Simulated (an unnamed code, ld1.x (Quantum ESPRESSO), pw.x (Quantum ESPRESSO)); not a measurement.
Equation-of-state test of one RRKJ potential (Cl)

| Item | Value |
| --- | --- |
| Element | Cl |
| Generator | ld1.x (Quantum ESPRESSO) 7.5 |
| Type | norm-conserving RRKJ (Kleinman–Bylander form) |
| Functional | PBEsol |
| Relativity | scalar-relativistic |
| Frozen core | [Ne] |
| Valence charge | 7 |
| Reference configuration | 3s1 3p6 |
| Partial waves | 3p (bound): rc 1.40 bohr; 3d channel at -0.1 Ry: rc 1.10 bohr; 3s (bound): rc 1.40 bohr |
| Local potential | the s channel |
| Core correction | a·sin(br)/r model core inside 0.95 bohr |

Crystal test: bcc Cl in pw.x 7.5, no spin, 14³ k-points, Fermi–Dirac smearing 0.01 Ry, cutoffs 85/340 Ry. The reference is all-electron LAPW (unnamed code) with the same functional, mesh and smearing; V0 and B0 come from Birch–Murnaghan fits to the pressures at five volumes. Errors are pseudo minus all-electron; Δ is the rms difference of the E(V) curves that follow from these fits, minima aligned, over ±6 % about the mean V0. Mesh and smearing are coarse, so the numbers serve the comparison and aren't converged zero-temperature values; the lattice is a test structure that the element need not adopt.

```tsv
V (Å³/atom)	P all-electron (GPa)	P pseudo (GPa)
18.640	2.09	1.99
19.130	0.79	0.71
19.621	-0.32	-0.40
20.112	-1.26	-1.34
20.602	-2.07	-2.14
```

All-electron: a0 = 3.390 Å (V0 = 19.47 Å³/atom), B0 = 42.6 GPa.

Pseudopotential: mean pressure error (GPa): -0.09; a0 (Å): 3.387; a0 error (%): -0.07; B0 error (%): +0.6; Δ (meV/atom): 0.4.

Task: At the middle volume, how do free energy and pressure move when the wave cutoff is lowered (ecutrho kept at four times it)?

Result:

```csv
cutoff (Ry),shift of F (meV/atom),shift of P (GPa)
38,+616.9,-8.99
51,+184.3,-5.56
68,+11.1,-0.96
```

The run at the middle volume (104 k-points, 6 iterations) took about 20 s on one core of a shared host (Neoverse-V2, 96 threads, 742 GiB, load 43).
